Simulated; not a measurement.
## SnGeO$_{4}$ (Cmmm) at 2 levels of theory

One geometry, relaxed with PBE; plane waves with PAW potentials, scalar-relativistic. No spin polarisation. Gaps are the least over mesh and band path; pressure is positive in compression.

```cif
data_structure
_symmetry_space_group_name_H-M 'Cmmm'
_symmetry_Int_Tables_number 65
_cell_length_a 6.5261
_cell_length_b 6.6416
_cell_length_c 3.0826
_cell_angle_alpha 90.000
_cell_angle_beta 90.000
_cell_angle_gamma 90.000
_cell_volume 133.61
loop_
_atom_site_label
_atom_site_type_symbol
_atom_site_symmetry_multiplicity
_atom_site_Wyckoff_symbol
_atom_site_fract_x
_atom_site_fract_y
_atom_site_fract_z
_atom_site_occupancy
Sn1 Sn 2 d 0.00000 0.00000 0.50000 1
Ge1 Ge 2 b 0.50000 0.00000 0.00000 1
O1 O 4 j 0.50000 0.18280 0.50000 1
O2 O 4 g 0.20724 0.00000 0.00000 1
```

```tsv
level	cutoff (eV)	k mesh	gap (eV)	pressure (GPa)
PBE	420	6×6×10	0.67	0.0
```

Task: What comes out on the same cell with r2SCAN?

Result:
```json
{"level": "r2SCAN", "cutoff (eV)": "500", "k mesh": "6×6×10", "gap (eV)": "1.32", "pressure (GPa)": "-9.0"}
```

The structure comes from a generated guess; another structure or a mixture of phases may lie lower.

Wall time of the runs with 6 atoms in the input, where recorded: PBE cell relaxation, 13 s; PBE single point, 48 s; r2SCAN single point, 67 s. They ran on one thread of AMD EPYC 9R45 (Zen 5). The times give a sense of scale, and aren't a controlled comparison. The hosts were shared, and the program was a development build.
